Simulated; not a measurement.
## Two states of SrFeO3

```
CELL_PARAMETERS angstrom
3.83980 0.00000 0.00000
0.00000 3.83980 0.00000
0.00000 0.00000 7.67961
ATOMIC_POSITIONS crystal
Fe 0.00000 0.00000 0.00000
Fe 0.00000 0.00000 0.50000
O 0.50000 0.00000 0.00000
O 0.50000 0.00000 0.50000
O 0.00000 0.50000 0.00000
O 0.00000 0.50000 0.50000
O 0.00000 0.00000 0.25000
O 0.00000 0.00000 0.75000
Sr 0.50000 0.50000 0.25000
Sr 0.50000 0.50000 0.75000
```

Method: PBE, with U_eff = 1.65 eV on Fe d (all-electron-ortho-atomic projectors); PAW, plane waves to 420 eV, 6×6×3 Γ-centred mesh, fermi-dirac occupations (width 0.1 eV), atoms fixed.

State A: Fe1 up, Fe2 down (collinear spin). State B: Fe1 up, Fe2 up (collinear spin).

Task: Compare the two self-consistent states.

Result: State B is lower by 7.3 meV an atom at zero smearing; in free energy at this smearing B lies -7.9 meV an atom from A. So small a gap isn't resolved on this mesh where a state is a metal.

| state | free energy (meV/atom) | largest moment in a small sphere (μB) | net moment (μB/cell) | gap on mesh (eV) | pressure (GPa) | largest force (eV/Å) |
| --- | --- | --- | --- | --- | --- | --- |
| A | 7.9 | 3.04 | 0.00 | metal | 3.6 | 0.00 |
| B | 0.0 | 3.08 | 7.74 | metal | 3.6 | 0.00 |

Origin: a known structure type with other elements, at an estimated volume, so it need not be a known compound. Caveats: another magnetic order, which this cell may not hold, can open a gap.

Time and hardware: of two timed runs behind this (inputs of 10 atoms), the shorter took 42 s of wall time and the longer 2.3 min, on 2 threads (processor not recorded). Launch command: `dft run input.yaml --threads 2 --pin off --max-ram 5120MiB --backend cpu --events-out ev --progress --plain --runs-dir out`. The program was a development build.
